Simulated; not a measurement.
## Li3Pb: rattling a relaxed structure

The structure comes from a generated guess, relaxed at this level; another structure or a mixture of phases may lie lower.

Method: DFT PBE, scalar-relativistic, plane waves, PAW. Plane waves to 420 eV, a k mesh through Γ of 8×8×8 on the computed 8-atom cell and Gaussian smearing (0.10 eV); no spin polarisation.

The cell below (8 atoms, space group Pm-3n (No. 223)) is relaxed within its symmetry.

```xyz
8
Lattice="5.3711 0.0000 0.0000 0.0000 5.3711 0.0000 0.0000 0.0000 5.3711" Properties=species:S:1:pos:R:3 pbc="T T T"
Li    1.3428    2.6855    0.0000
Li    4.0283    2.6855    0.0000
Li    0.0000    1.3428    2.6855
Li    0.0000    4.0283    2.6855
Li    2.6855    0.0000    1.3428
Li    2.6855    0.0000    4.0283
Pb    0.0000    0.0000    0.0000
Pb    2.6855    2.6855    2.6855
```

For the test it was strained at random (σ = 1.5 % a component), the atoms were moved at random (σ = 0.05 Å), and all was relaxed again on a coarse 4×4×4 mesh (in the run’s order of axes) with 0.20 eV smearing, with no symmetry imposed.

Spin–orbit coupling, which can matter for Pb, is left out.

**Question.** Is the structure stable against such a distortion?

**Answer.** It doesn't return. The energy falls by 16 meV/atom on that mesh, the volume changes by -1.6 %, and the end has space group R-3c (No. 167) at a loose tolerance. Relaxed again on a 6×6×6 mesh with 0.10 eV smearing, the new structure lies 12 meV/atom below the first (mesh in the axes of the run's cell; the cell below is made exact in the group named). Space group R-3c (No. 167), trigonal, a = 8.027 Å, c = 8.200 Å. Around Li lie 4 Li at 2.73–2.84 Å, 4 Pb at 3.00–3.04 Å and 4 Li at 3.22 Å; Pb is surrounded by 12 Li at 3.00–3.04 Å.

```cif
data_structure
_symmetry_space_group_name_H-M 'R-3c:H'
_symmetry_Int_Tables_number 167
_cell_length_a 8.0268
_cell_length_b 8.0268
_cell_length_c 8.2001
_cell_angle_alpha 90.000
_cell_angle_beta 90.000
_cell_angle_gamma 120.000
_cell_volume 457.55
loop_
_atom_site_label
_atom_site_type_symbol
_atom_site_symmetry_multiplicity
_atom_site_Wyckoff_symbol
_atom_site_fract_x
_atom_site_fract_y
_atom_site_fract_z
_atom_site_occupancy
Li1 Li 18 e 0.33333 0.38765 0.41667 1
Pb1 Pb 6 b 0.00000 0.00000 0.50000 1
```

Wall-clock times with 8 atoms in the input, where recorded: PBE single point, 1.2 s; PBE cell relaxation (3 runs), 7.5 to 32 s each. They ran on 4 threads of Arm Neoverse V1. Launch command: `dft run input.yaml --threads 4 --pin off --max-ram 8192MiB --backend cpu --events-out ev --progress --plain --runs-dir out`. The times give a sense of scale, and aren't a controlled comparison. The hosts were shared with other jobs. The program was a development build.
